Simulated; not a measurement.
# Polymorphs of Pr3MgH2

Theory: DFT PBE, scalar-relativistic, plane waves, PAW, and for the lanthanide a 4f-in-core norm-conserving potential. Settings: cutoff 660 eV, Γ-centred meshes spaced at most about 0.3 Å⁻¹, and about 0.25 Å⁻¹ or finer for metals (2π included), Gaussian smearing. No spin polarisation.

Formation energies are uncorrected and refer to the elements' standard structures at the same level (H₂ as a molecule).

All energies are static (0 K, no zero-point motion). The comparison covers the computed candidates alone. For metals, differences of a few meV/atom aren't resolved. With hydrogen, zero-point motion can shift formation energies by some tens of meV/atom.

Invented guesses were relaxed alike, and ends that match in structure were merged. ΔE counts from the first row. Coordination counts H atoms around Mg and Pr (those within 1.25 times the shortest such distance or 1.15 times the sum of covalent radii, 1.27 where that leaves under three; the shortest distance is added where it exceeds 1.18 times the sum of covalent radii; a slash parts the counts of unlike sites). The ends were matched against large subsets of the Crystallography Open Database and the Materials Project, so a missing match doesn't prove that a structure is unreported.

```csv
#,reached from,type and space group,atoms,Å³/atom,coordination,ΔE (meV/atom),gap on mesh (eV),in databases
1,random cell,P4/mmm (No. 123),6,21.8,"Pr 2/4, Mg 2 from 2.5 Å",0,0.00,no match
2,Li3LaBi2 type (P-3m1),P-3m1 (No. 164),6,22.6,"Pr 3/6, Mg 6 from 4.8 Å",46,0.00,no match
3,random cell,R-3m (No. 166),6,23.5,"Pr 2, Mg 2",46,0.00,no match
4,random cell,I4/mmm (No. 139),6,21.3,"Pr 2/4, Mg 4 from 2.5 Å",52,0.00,no match
5,"CsCu3O2 type (P-3m1), changed on relaxing",P6/mmm (No. 191),6,22.1,"Pr 4, Mg 6 from 3.9 Å",109,0.00,no match
```

The lowest: Space group P4/mmm (No. 123), tetragonal, a = 5.132 Å, c = 4.962 Å. Pr on a site of symmetry 4/mmm is surrounded by 2 H at 2.48 Å, 8 Pr at 3.57 Å and 4 Mg at 3.63 Å; around Pr on a site of symmetry mmm lie 4 H at 2.57 Å, 4 Mg at 3.57 Å and 8 Pr at 3.57–3.63 Å; around Mg lie 2 H at 2.48 Å and 12 Pr at 3.57–3.63 Å; H on its first site is surrounded by 2 Mg at 2.48 Å and 4 Pr at 2.57 Å; H on its second site is surrounded by 6 Pr at 2.48–2.57 Å. Its energy over the elements is −0.25 eV/atom. A negative formation energy is needed for stability but isn't enough: competing phases decide. An observed structure of this formula, if there is one, may be missing.

```xyz
6
Lattice="5.1323 0.0000 0.0000 0.0000 5.1323 0.0000 0.0000 0.0000 4.9616" Properties=species:S:1:pos:R:3 pbc="T T T"
Pr    0.0000    0.0000    0.0000
Pr    2.5661    0.0000    2.4808
Pr    0.0000    2.5661    2.4808
Mg    2.5661    2.5661    0.0000
H     2.5661    2.5661    2.4808
H     0.0000    0.0000    2.4808
```

The second: Space group P-3m1 (No. 164), trigonal, a = 3.696 Å, c = 11.458 Å. Pr on a site of symmetry 3m has 3 H at 2.69 Å, 3 Mg at 3.45 Å and 9 Pr at 3.69–3.70 Å; Pr on a site of symmetry -3m has 6 H at 2.54 Å and 12 Pr at 3.69–3.70 Å; Mg is surrounded by 6 Pr at 3.45 Å and 6 Mg at 3.70 Å; H has 6 Pr at 2.54–2.69 Å. Counting H atoms around Mg and Pr, the first has Pr 2/4, Mg 2 from 2.5 Å and the second has Pr 3/6, Mg 6 from 4.8 Å. Cells relaxed within their symmetry can be saddle points.

```cif
data_structure
_symmetry_space_group_name_H-M 'P 1'
_symmetry_Int_Tables_number 1
_cell_length_a 3.6962
_cell_length_b 3.6962
_cell_length_c 11.4580
_cell_angle_alpha 90.000
_cell_angle_beta 90.000
_cell_angle_gamma 120.000
_cell_volume 135.57
loop_
_atom_site_label
_atom_site_type_symbol
_atom_site_fract_x
_atom_site_fract_y
_atom_site_fract_z
_atom_site_occupancy
Pr1 Pr 0.33333 0.66667 0.76289 1
Pr2 Pr 0.66667 0.33333 0.23711 1
Pr3 Pr 0.00000 0.00000 0.50000 1
Mg1 Mg 0.00000 0.00000 0.00000 1
H1 H 0.33333 0.66667 0.37933 1
H2 H 0.66667 0.33333 0.62067 1
```

Some candidate types were left out of the draw beforehand, so a known form may be missing.

The lanthanide is trivalent by construction, without f bands, f moments or other valences. The reference runs of the other elements, and any phases without the lanthanide, used 420 eV, which shifts energies against them by under 10 meV/atom. The lanthanide's reference is the lowest of its hcp, dhcp and fcc cells.
